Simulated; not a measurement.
CaSiBHO₅ — ⁴³Ca NMR of the central transition

Cell: a diffraction structure from the COD whose atoms were relaxed with PBE, the cell held.

Space group P2_1/c (No. 14); a = 4.8390, b = 7.6200, c = 9.6460 Å, β = 90.14°.

```
site  Wyckoff  site symmetry       x       y       z
  Ca       4e              1  0.0090  0.8938  0.6633
  Si       4e              1  0.5310  0.7331  0.9159
   B       4e              1  0.4297  0.5888  0.6592
   H       4e              1  0.1957  0.4655  0.4241
 O17       4e              1  0.7598  0.5963  0.9638
 O21       4e              1  0.3262  0.6981  0.5424
 O25       4e              1  0.3222  0.6649  0.7895
 O29       4e              1  0.6896  0.9114  0.8544
 O33       4e              1  0.7391  0.5854  0.6631
```

One atom of each set is listed.

Method: Kohn–Sham DFT, r2SCAN, plane waves and PAW, scalar-relativistic, 500 eV cutoff, Γ-centred 5×3×3 k-points, Fermi–Dirac smearing 0.02 eV.

⁴³Ca has I = 7/2 and Q = -40.80 mb (Pyykkö 2018); at 16.4 T its Larmor frequency is ν₀ = 47.1 MHz. Only the quadrupole interaction is simulated: positions count from each site's isotropic chemical shift, and J coupling is left out, as are shift anisotropy and dipolar coupling, which fast spinning averages.

Simulated pattern of one Ca site (fast magic-angle spinning, Gaussian broadening 0.03 kHz):

| offset (kHz) | height |
| --- | --- |
| -0.8278 | 0 |
| -0.7905 | 4 |
| -0.7532 | 8 |
| -0.7159 | 9 |
| -0.6786 | 15 |
| -0.6413 | 24 |
| -0.6040 | 26 |
| -0.5666 | 28 |
| -0.5293 | 31 |
| -0.4920 | 36 |
| -0.4547 | 52 |
| -0.4174 | 100 |
| -0.3801 | 80 |
| -0.3428 | 75 |
| -0.3055 | 87 |
| -0.2681 | 81 |
| -0.2308 | 61 |
| -0.1935 | 52 |
| -0.1562 | 46 |
| -0.1189 | 42 |
| -0.0816 | 38 |
| -0.0443 | 35 |
| -0.0070 | 13 |
| 0.0304 | 0 |

(1) Which |C_Q| and η does the pattern imply?

Results:

(1) The pattern spans 0.778 kHz before broadening and its centre of gravity is at -0.337 kHz, which fixes P_Q; the places of the horns and steps fix η. That gives P_Q = 2.49 MHz, |C_Q| = 2.33 MHz and η = 0.65. The sign of C_Q can't be read from the pattern.

The largest force is 0.5 eV/Å, so the atoms aren't at the calculated equilibrium and relaxing them would move these values. The entry's hydrogen positions were far off; the other atoms hardly move on relaxation.

The run took 1.8 min of wall time (1.8 min of CPU time) and 1.7 GiB at its peak, on 1 thread of Intel Xeon Platinum 8488C (Sapphire Rapids) (x86_64; 16 cores open to the job, memory cap 3.0 GiB, no GPU), a shared host with a load of 0.4 a core.
